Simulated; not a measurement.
Energy, volume and coordination in Cd3O

The calculation used an electronic-structure code, DFT PBE, scalar-relativistic, plane waves, PAW. All cells share a 420 eV cutoff and Γ-centred k meshes spaced about 0.3 Å⁻¹ or finer (0.25 for metals, 2π included). No spin polarisation.

All energies are static (0 K, no zero-point motion). Rows are sorted by volume; energies count from the lowest form computed. Coordination counts Cd atoms around O (those within 1.25 times the shortest such distance or 1.15 times the sum of covalent radii, 1.27 where that leaves under three; a plus sign parts nearer from farther groups). The table shows 5 of 6 forms computed.

| row | form | source | atoms | coordination | V (Å³/atom) | gap on mesh (eV) | ΔE (meV/atom) |
| --- | --- | --- | --- | --- | --- | --- | --- |
| 1 | P-6m2 | invented | 4 | O 6 | 18.3 | 0 | ? |
| 2 | P-3m1 | invented | 8 | O 6 | 18.5 | 0 | 0 |
| 3 | P-3m1 | invented | 4 | O 6 | 18.5 | 0 | 39 |
| 4 | P6_3/mcm | invented | 8 | O 6 | 19.0 | 0 | 71 |
| 5 | Immm | invented | 4 | O 4+2 | 19.2 | 0 | 138 |

The cell of row 1:

```
Cd O
1.0
     3.30724    0.00000    0.00000
    -1.65362    2.86415    0.00000
     0.00000    0.00000    7.74790
Cd O
3 1
Direct
  0.66667 0.33333 0.50000
  0.33333 0.66667 0.19197
  0.33333 0.66667 0.80803
  0.66667 0.33333 0.00000
```

Task: Estimate the missing energy, and say where the row ranks.

Result: 89 meV/atom, which puts it above row 4 and below row 5. Counting Cd atoms around O, row 1 and the lowest form (row 2) both have O 6.

An observed structure of this formula, if there is one, may be missing.

For metals, differences of a few meV/atom aren't resolved. Cells relaxed within their symmetry can be saddle points. Some candidate types were left out of the draw beforehand, so a known form may be missing.

Row 1 is the densest form but lies 89 meV/atom above the lowest one, so compactness alone doesn't set the order. The other rows do rise in energy with volume, apart from rows 2 and 3, which share a volume but not an energy. The sixfold count also hides a difference in shape: in row 1 the Cd layers on either side of oxygen are eclipsed, giving a trigonal prism rather than the octahedron familiar from rocksalt CdO. The prism brings Cd atoms face to face across the oxygen layer, which probably accounts for much of the energy cost, though the stacking of the metal layers may contribute.

The zero gaps fit the composition: oxygen can take up only part of the Cd 5s electrons, and the rest remain in Cd–Cd bonding states. The ranking doesn't show that any of these forms would survive separation into Cd metal and CdO.

Timing: 13 of the runs behind this (1 unconverged or failed) lasted 8.2 s to 15 min of wall time each (median 35 s), on 1 to 3 threads of AMD EPYC 9R45 (Zen 5). For example: PBE cell relaxation (11 runs, 4 to 8 atoms), 8.2 s to 3.3 min each on one thread; PBE phonon run, 15 min on 3 threads. Launch command of the longest: `dft run input.yaml --threads 3 --pin off --max-ram 7680MiB --backend cpu --events-out ev --progress --plain --runs-dir out`. Each time covers all that its run computed. The hosts were shared, and the program was a development build.
